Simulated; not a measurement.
**Band table of NbN (NiAs type)**

```yaml
crystal:
  lattice:
    - [2.93321, 0.00000, 0.00000]
    - [-1.46660, 2.54023, 0.00000]
    - [0.00000, 0.00000, 5.86476]
  atoms:
    - { symbol: Nb, position: [0.00000, 0.00000, 0.00000] }
    - { symbol: Nb, position: [0.00000, 0.00000, 0.50000] }
    - { symbol: N, position: [0.33333, 0.66667, 0.25000] }
    - { symbol: N, position: [0.66667, 0.33333, 0.75000] }
```

The cell comes from a relaxation on PAW files under the same functional, begun from a prototype that needn't be the stable phase.

All numbers are PBE results (scalar-relativistic) from the program, with a Γ-centred 11×11×6 k mesh, Fermi–Dirac smearing of 0.05 eV, no spin polarisation. Methods: LAPW: all electrons, basis error target 1 meV/atom.

Path points, in fractions of the reciprocal vectors: Γ (0.000, 0.000, 0.000), M (0.500, 0.000, 0.000), K (0.333, 0.333, 0.000), A (0.000, 0.000, 0.500), L (0.500, 0.000, 0.500), H (0.333, 0.333, 0.500). Levels in eV from the Fermi level; bands 29 to 44, counted from the lowest band of the run. The gap is zero, the pressure 0.03 GPa.

```
# k(1/Å) point b29 b30 b31 b32 b33 b34 b35 b36 b37 b38 b39 b40 b41 b42 b43 b44
0.000 Γ -16.44 -14.43 -7.67 -4.54 -4.54 -3.79 -2.94 -1.64 -1.64 -0.37 -0.37 0.31 0.31 2.38 3.20 3.20
0.177 - -16.34 -14.48 -7.51 -4.58 -4.50 -3.71 -3.31 -2.12 -1.88 -0.21 -0.19 0.38 0.60 2.41 3.16 3.29
0.353 - -16.06 -14.61 -7.08 -4.71 -4.43 -4.04 -3.75 -2.90 -2.29 -0.06 0.26 0.51 1.22 2.52 3.03 3.70
0.530 - -15.68 -14.76 -6.53 -4.90 -4.70 -4.68 -4.45 -2.83 -2.54 -0.28 0.77 1.00 1.89 2.76 2.87 4.38
0.707 - -15.39 -14.77 -6.32 -5.94 -4.90 -4.76 -4.61 -2.74 -2.56 -0.71 1.38 1.93 2.55 2.72 3.19 4.06
0.883 - -15.42 -14.42 -6.94 -6.58 -4.87 -4.83 -4.24 -2.92 -2.47 -1.18 2.35 2.42 3.11 3.17 3.79 3.97
1.060 - -15.52 -14.06 -7.63 -6.84 -4.99 -4.75 -3.70 -3.25 -2.38 -1.57 2.36 3.26 3.66 3.95 4.26 4.38
1.237 M -15.56 -13.92 -7.89 -6.94 -5.05 -4.67 -3.47 -3.42 -2.35 -1.75 2.33 3.50 3.86 4.32 4.64 4.77
1.339 - -15.53 -13.94 -7.85 -6.89 -5.27 -4.44 -3.55 -3.54 -2.23 -1.70 2.32 3.48 3.68 4.26 4.63 4.79
1.441 - -15.46 -14.00 -7.73 -6.75 -5.57 -4.10 -3.89 -3.75 -1.95 -1.54 2.23 3.24 3.39 4.22 4.58 4.87
1.543 - -15.34 -14.10 -7.54 -6.54 -5.85 -4.33 -4.05 -3.77 -1.54 -1.30 1.97 2.69 3.19 4.35 4.50 5.01
1.645 - -15.20 -14.23 -7.29 -6.26 -6.06 -4.83 -4.39 -3.50 -1.02 -0.96 1.56 2.13 2.87 4.40 4.68 5.21
1.747 - -15.03 -14.38 -6.99 -6.21 -5.96 -5.35 -4.74 -3.30 -0.56 -0.40 1.10 1.63 2.46 4.30 5.10 5.41
1.849 - -14.85 -14.54 -6.64 -6.30 -5.84 -5.65 -5.07 -3.17 -0.14 0.29 0.66 1.20 2.01 4.21 5.53 5.57
1.951 K -14.69 -14.69 -6.32 -6.32 -6.23 -5.36 -5.36 -3.13 0.26 0.26 0.86 0.86 1.71 4.18 5.66 5.66
2.155 - -14.94 -14.50 -6.84 -6.17 -5.76 -5.50 -4.98 -3.26 -0.32 0.21 0.51 0.81 2.89 4.23 5.23 5.53
2.359 - -15.05 -14.58 -6.86 -5.86 -5.81 -4.98 -4.77 -3.53 -0.79 -0.59 0.51 1.12 3.81 3.98 4.67 5.24
2.563 - -15.02 -14.94 -6.30 -5.62 -5.42 -5.33 -4.22 -3.70 -1.68 -0.56 0.71 1.49 2.81 3.53 4.06 4.99
2.767 - -15.45 -14.86 -6.14 -5.37 -5.08 -4.92 -3.95 -3.47 -2.37 -0.32 0.84 1.41 2.16 2.32 3.48 4.82
2.971 - -15.95 -14.66 -6.89 -4.72 -4.57 -4.28 -3.73 -2.77 -2.77 -0.07 0.48 0.72 1.33 2.41 3.14 3.88
3.175 - -16.31 -14.50 -7.46 -4.59 -4.49 -3.69 -3.41 -2.21 -1.99 -0.15 -0.15 0.44 0.66 2.42 3.15 3.32
3.379 Γ -16.44 -14.43 -7.67 -4.54 -4.54 -3.79 -2.94 -1.64 -1.64 -0.37 -0.37 0.31 0.31 2.38 3.20 3.20
3.455 - -16.42 -14.46 -7.63 -4.52 -4.52 -3.91 -2.83 -1.76 -1.76 -0.25 -0.25 0.32 0.32 2.28 3.19 3.19
3.532 - -16.35 -14.55 -7.50 -4.46 -4.46 -4.17 -2.57 -2.04 -2.04 0.01 0.01 0.36 0.36 2.00 3.18 3.18
3.608 - -16.24 -14.69 -7.31 -4.50 -4.36 -4.36 -2.36 -2.36 -2.25 0.30 0.30 0.43 0.43 1.59 3.18 3.18
3.685 - -16.10 -14.86 -7.05 -4.86 -4.22 -4.22 -2.70 -2.70 -1.88 0.51 0.51 0.55 0.55 1.10 3.22 3.22
3.761 - -15.92 -15.07 -6.74 -5.24 -4.04 -4.04 -3.02 -3.02 -1.46 0.57 0.61 0.61 0.71 0.71 3.35 3.35
3.838 - -15.72 -15.28 -6.39 -5.63 -3.83 -3.83 -3.32 -3.32 -1.00 0.03 0.70 0.70 0.78 0.78 3.57 3.57
3.914 A -15.51 -15.51 -6.02 -6.02 -3.59 -3.59 -3.59 -3.59 -0.50 -0.50 0.76 0.76 0.76 0.76 3.86 3.86
4.091 - -15.46 -15.46 -6.01 -6.01 -3.74 -3.74 -3.58 -3.58 -0.38 -0.38 0.58 0.58 0.78 0.78 3.74 3.74
4.268 - -15.34 -15.34 -6.04 -6.04 -3.99 -3.99 -3.57 -3.57 -0.58 -0.58 0.57 0.57 0.90 0.90 3.71 3.71
4.445 - -15.19 -15.19 -6.21 -6.21 -4.15 -4.15 -3.61 -3.61 -1.23 -1.23 1.00 1.00 1.26 1.26 4.02 4.02
4.621 - -15.03 -15.03 -6.44 -6.44 -4.35 -4.35 -3.72 -3.72 -1.70 -1.70 1.60 1.60 1.89 1.89 4.56 4.56
4.798 - -14.91 -14.91 -6.61 -6.61 -4.75 -4.75 -3.85 -3.85 -1.87 -1.87 2.39 2.39 2.71 2.71 5.07 5.07
4.975 - -14.84 -14.84 -6.66 -6.66 -5.14 -5.14 -3.95 -3.95 -1.88 -1.88 3.20 3.20 3.53 3.53 4.99 4.99
5.151 L -14.82 -14.82 -6.66 -6.66 -5.31 -5.31 -3.98 -3.98 -1.88 -1.88 3.59 3.59 3.95 3.95 4.85 4.85
5.253 - -14.81 -14.81 -6.63 -6.63 -5.35 -5.35 -4.01 -4.01 -1.79 -1.79 3.42 3.42 4.00 4.00 4.59 4.59
5.355 - -14.79 -14.79 -6.56 -6.56 -5.46 -5.46 -4.08 -4.08 -1.57 -1.57 3.10 3.10 3.94 3.94 4.26 4.26
5.457 - -14.75 -14.75 -6.48 -6.48 -5.56 -5.56 -4.17 -4.17 -1.26 -1.26 2.76 2.76 3.67 3.67 4.07 4.07
5.559 - -14.72 -14.72 -6.46 -6.46 -5.57 -5.57 -4.29 -4.29 -0.92 -0.92 2.47 2.47 3.39 3.39 3.89 3.89
5.661 - -14.69 -14.69 -6.52 -6.52 -5.44 -5.44 -4.44 -4.44 -0.61 -0.61 2.30 2.30 3.15 3.15 3.66 3.66
5.763 - -14.66 -14.66 -6.60 -6.60 -5.25 -5.25 -4.62 -4.62 -0.39 -0.39 2.32 2.32 2.91 2.91 3.49 3.49
5.865 H -14.65 -14.65 -6.63 -6.63 -5.14 -5.14 -4.73 -4.73 -0.31 -0.31 2.53 2.53 2.64 2.64 3.43 3.43
6.069 - -14.69 -14.69 -6.48 -6.48 -5.48 -5.48 -4.39 -4.39 -0.50 -0.50 1.76 1.76 3.51 3.51 3.57 3.57
6.273 - -14.78 -14.78 -6.12 -6.12 -5.81 -5.81 -3.94 -3.94 -0.79 -0.79 0.94 0.94 3.68 3.68 4.15 4.15
6.477 - -14.93 -14.93 -6.17 -6.17 -5.34 -5.34 -3.57 -3.57 -0.95 -0.95 0.26 0.26 3.40 3.40 3.99 3.99
6.681 - -15.11 -15.11 -6.17 -6.17 -4.68 -4.68 -3.44 -3.44 -0.76 -0.76 -0.17 -0.17 2.37 2.37 3.83 3.83
6.885 - -15.30 -15.30 -6.06 -6.06 -4.16 -4.16 -3.51 -3.51 -0.34 -0.34 -0.11 -0.11 1.37 1.37 3.69 3.69
7.089 - -15.45 -15.45 -6.01 -6.01 -3.79 -3.79 -3.57 -3.57 -0.34 -0.34 0.48 0.48 0.83 0.83 3.71 3.71
7.293 A -15.51 -15.51 -6.02 -6.02 -3.59 -3.59 -3.59 -3.59 -0.50 -0.50 0.76 0.76 0.76 0.76 3.86 3.86
```

Time and hardware: the run behind this (4 atoms in its input) took 41 s (wall time) on one thread of Intel Xeon 6975P-C (Granite Rapids), with a peak memory of 0.58 GiB. The command was `dft run input.yaml --threads 1 --pin off --max-ram 3072MiB --backend cpu --events-out ev --progress --plain --runs-dir out`. The host was shared, so the time is rough. The program was a development build.
